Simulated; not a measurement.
The calculation used DFT PBE, scalar-relativistic, plane waves, PAW. Settings: cutoff 420 eV, Γ-centred meshes spaced at most about 0.3 Å⁻¹, and about 0.25 Å⁻¹ or finer for metals (2π included), Gaussian smearing. No spin polarisation.

Each guess is relaxed in cell and atoms at zero pressure, on a coarse mesh first where it starts far from rest and then on a converged one. The steps can't lower the symmetry of the start, but it can rise. Energies are static (0 K, no zero-point motion).

Two unrelaxed guesses for AlIn2Sb3:

A.

```cif
data_structure
_symmetry_space_group_name_H-M 'P-3m1'
_symmetry_Int_Tables_number 164
_cell_length_a 5.9331
_cell_length_b 5.9331
_cell_length_c 6.1501
_cell_angle_alpha 90.000
_cell_angle_beta 90.000
_cell_angle_gamma 120.000
_cell_volume 187.49
loop_
_atom_site_label
_atom_site_type_symbol
_atom_site_symmetry_multiplicity
_atom_site_Wyckoff_symbol
_atom_site_fract_x
_atom_site_fract_y
_atom_site_fract_z
_atom_site_occupancy
Al1 Al 1 b 0.00000 0.00000 0.50000 1
In1 In 2 d 0.33333 0.66667 0.19000 1
Sb1 Sb 3 e 0.50000 0.50000 0.00000 1
```

B.

```cif
data_structure
_symmetry_space_group_name_H-M 'P4/mmm'
_symmetry_Int_Tables_number 123
_cell_length_a 5.6429
_cell_length_b 5.6429
_cell_length_c 5.7242
_cell_angle_alpha 90.000
_cell_angle_beta 90.000
_cell_angle_gamma 90.000
_cell_volume 182.27
loop_
_atom_site_label
_atom_site_type_symbol
_atom_site_symmetry_multiplicity
_atom_site_Wyckoff_symbol
_atom_site_fract_x
_atom_site_fract_y
_atom_site_fract_z
_atom_site_occupancy
Al1 Al 1 b 0.00000 0.00000 0.50000 1
In1 In 2 e 0.00000 0.50000 0.50000 1
Sb1 Sb 1 a 0.00000 0.00000 0.00000 1
Sb2 Sb 1 d 0.50000 0.50000 0.50000 1
Sb3 Sb 1 c 0.50000 0.50000 0.00000 1
```

Task: Which guess leads to the lower structure, and by how much?

Result: A ends lower, by 73 meV/atom. A: P-3m1 at 31.2 Å³/atom → P6/mmm at 31.0 Å³/atom; B: P4/mmm at 30.4 Å³/atom → P4/mmm at 32.1 Å³/atom. Counting Sb atoms around Al and In (those within 1.25 times the shortest such distance or 1.15 times the sum of covalent radii, 1.27 where that leaves under three; the shortest distance is added where it exceeds 1.18 times the sum of covalent radii), the end of A has Al 12 from 4.1 Å, In 6 and the end of B has Al 2, In 2. The end of B holds Sb–Sb chains (shortest 2.86 Å); in the end of A the shortest Sb–Sb distance is 3.16 Å, near bonding range too. End of A. Conventional cell: a = 6.329 Å, c = 5.356 Å. Al has 6 In at 3.65 Å and 12 Sb at 4.15 Å; around In lie 6 Sb at 3.24 Å, 3 Al at 3.65 Å and 3 In at 3.65 Å; around Sb lie 4 Sb at 3.16 Å, 4 In at 3.24 Å and 4 Al at 4.15 Å. End of B. Conventional cell: a = 5.810 Å, c = 5.714 Å. Around Al lie 2 Sb at 2.86 Å and 4 In at 2.90 Å; In has 2 Al at 2.90 Å and 2 Sb at 2.90 Å; Sb on its first site is surrounded by 2 Al at 2.86 Å; 2 more sites not described.

Ends held by symmetry can be saddle points. Neither end is the lowest form computed: that has Al and In ordered on zinc blende sites, space group I-4m2 (No. 119) and lies 0.47 eV/atom below the better end. Even the lowest of the cells shown lies +0.34 eV/atom against the elements. Spin–orbit coupling, which can matter for Sb, is left out. Some candidate types were left out of the draw beforehand, so a known form may be missing.
